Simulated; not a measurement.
Elements on the sites of an ideal diamond lattice, at a guessed lattice constant:

```
CELL_PARAMETERS angstrom
-6.64692 -6.64692 0.00000
0.00000 6.64692 6.64692
-6.64692 6.64692 -6.64692
ATOMIC_POSITIONS crystal
Ge 0.33333 0.16667 0.91667
Ge 0.00000 0.50000 0.25000
Ge 0.50000 0.00000 0.25000
Sn 0.83333 0.16667 0.66667
Sn 0.33333 0.16667 0.66667
Sn 0.16667 0.33333 0.33333
Sn 0.50000 0.50000 0.00000
Sn 0.83333 0.66667 0.66667
Sn 0.33333 0.66667 0.66667
Sn 0.16667 0.83333 0.33333
Sn 0.83333 0.16667 0.91667
Sn 0.66667 0.33333 0.58333
Sn 0.16667 0.33333 0.58333
Sn 0.50000 0.50000 0.25000
Sn 0.33333 0.66667 0.91667
Sn 0.83333 0.66667 0.91667
Sn 0.66667 0.83333 0.58333
Sn 0.00000 0.00000 0.25000
Pb 0.50000 0.00000 0.00000
Pb 0.00000 0.00000 0.00000
Pb 0.66667 0.33333 0.33333
Pb 0.00000 0.50000 0.00000
Pb 0.66667 0.83333 0.33333
Pb 0.16667 0.83333 0.58333
```

Cell and atoms were relaxed without symmetry on coarser meshes and computed once more. Computed with DFT PBE, scalar-relativistic, plane waves, PAW.

Cutoff 420 eV; k points 4×4×3 on the computed 24-atom cell (Γ-centred); Gaussian smearing, width 0.10 eV; no spin polarisation.

The relaxation ran on 2×2×1 (shifted) k points with a smearing of 0.1 eV, from sites shaken by 0.02 Å.

Task: What does the relaxation give?

Result: A volume of 36.76 Å³/atom and no gap on the mesh. It lies 0.12 eV/atom above the elements' standard states (static lattices, no corrections for gases). The atoms leave their sites by 0.09 Å (root mean square) and 0.15 Å at most, and the cell stretches by up to 4.0 % at fixed volume.

```
CELL_PARAMETERS angstrom
-6.80398 -6.39375 0.08490
-0.08232 6.39117 6.79499
-6.68523 6.35990 -6.68141
ATOMIC_POSITIONS crystal
Ge 0.33436 0.17277 0.91292
Ge 0.00510 0.50435 0.25669
Ge 0.49059 0.00063 0.24917
Sn 0.83417 0.16715 0.67021
Sn 0.33670 0.17101 0.67439
Sn 0.16094 0.33809 0.33269
Sn 0.49274 0.48394 0.99638
Sn 0.82825 0.66209 0.66542
Sn 0.33703 0.66277 0.66955
Sn 0.17459 0.82717 0.32651
Sn 0.83037 0.17065 0.92203
Sn 0.66498 0.33147 0.58649
Sn 0.16529 0.33368 0.58672
Sn 0.49276 0.49524 0.24833
Sn 0.33621 0.66562 0.92068
Sn 0.82524 0.66290 0.91824
Sn 0.66530 0.83608 0.58498
Sn 0.00747 0.00358 0.25108
Pb 0.49131 0.00607 0.00379
Pb 0.01273 0.00499 0.99307
Pb 0.67294 0.32657 0.32738
Pb 0.00317 0.50268 0.01115
Pb 0.66118 0.83954 0.32348
Pb 0.16727 0.83446 0.58601
```

The final mesh leaves forces up to 0.07 eV/Å and stresses up to 0.9 GPa: the relaxation ran on a coarser mesh, so the cell's shape, its bonds and its energy belong partly to that mesh.

Spin-orbit coupling is left out, which matters for the bands of heavy elements.

Cost: 2 runs of about 25 core-minutes in all (earlier runs that led there not counted), on Arm Neoverse V2 (shared hosts).